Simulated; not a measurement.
Method: DFT PBE, scalar-relativistic, plane waves, PAW. All cells share a 420 eV cutoff and Γ-centred k meshes spaced about 0.3 Å⁻¹ or finer (0.25 for metals, 2π included). No spin polarisation in the final relaxations.

All energies are static (0 K, no zero-point motion). All come from trial cells, and lower structures may exist.

Question: These unrelaxed guesses for BiTe₂O are each relaxed within their symmetry. Order them by the energy at which they end, lowest first.
A.

Space group P-42_1m (No. 113). a = 7.024 Å, b = 7.024 Å, c = 4.573 Å, α = 90.00°, β = 90.00°, γ = 90.00°
```
atom  site  symmetry       x       y       z
  Bi    2a      -4.. 0.0000  0.0000  0.0000
  Te    4e       ..m  0.2981  0.2019  0.2841
   O    2c      2.mm  0.0000  0.5000  0.2027
```

B.

Space group Pnnm (No. 58). a = 4.784 Å, b = 9.558 Å, c = 4.834 Å, α = 90.00°, β = 90.00°, γ = 90.00°
```tsv
atom	site	symmetry	x	y	z
Bi	2c	..2/m	0.0000	0.5000	0.0000
Te	4g	..m	0.4538	0.7256	0.0000
O	2d	..2/m	0.0000	0.5000	0.5000
```

C.

Space group Imm2 (No. 44). a = 4.040 Å, b = 6.992 Å, c = 7.474 Å, α = 90.00°, β = 90.00°, γ = 90.00°
| atom | site | symmetry | x | y | z |
| --- | --- | --- | --- | --- | --- |
| Bi | 2a | mm2 | 0.0000 | 0.0000 | 0.4687 |
| Te | 2b | mm2 | 0.5000 | 0.0000 | 0.1025 |
| Te | 2a | mm2 | 0.0000 | 0.0000 | 0.9061 |
| O | 2a | mm2 | 0.0000 | 0.0000 | 0.2596 |

D.

Space group Pmc2_1 (No. 26). a = 4.733 Å, b = 6.350 Å, c = 8.326 Å, α = 90.00°, β = 90.00°, γ = 90.00°
```tsv
atom	site	symmetry	x	y	z
Bi	2b	m..	0.5000	0.3815	0.3204
Te	2a	m..	0.0000	0.6353	0.5348
Te	2b	m..	0.5000	0.8759	0.4640
O	2a	m..	0.0000	0.1178	0.6808
```

Answer: D (ends in Pmc2_1, 0 meV/atom), C (ends in Imm2, 15 meV/atom), B (ends in Immm, 32 meV/atom), A (ends in P-42_1m, 85 meV/atom).

The k mesh leaves some 4 meV/atom of noise in the energy of each metallic cell. Weakly bound directions are ill-defined at this level, which has no dispersion term (Pmc2_1), and this can change margins and order among such cells. Spin–orbit coupling, which can matter for Bi and Te, is left out. In Imm2, Immm an odd number of electrons in the primitive cell allows no gap without spin; a larger cell or a magnetic state could open one. A magnetic state wasn't ruled out in cells without spin, among them Imm2, Immm. The Pmc2_1 cell has imaginary phonons, to 177i cm⁻¹ on its k mesh, which in a cell without a gap can be an artefact. Without a clear test, and held by symmetry: Imm2, Immm and P-42_1m. Some candidate types were left out of the draw beforehand, so a known form may be missing.

Cost: 8 of the runs behind this (PBE cell relaxation; inputs of 4 to 8 atoms) needed 53 s to 12 min of wall time each (median 2.6 min), on 1 to 4 threads of Intel Xeon Platinum 8488C (Sapphire Rapids). Launch command of the longest: `dft run input.yaml --threads 1 --pin off --max-ram 2560MiB --backend cpu --events-out ev --progress --plain --runs-dir out`. The hosts were shared with other jobs. The program was a development build.
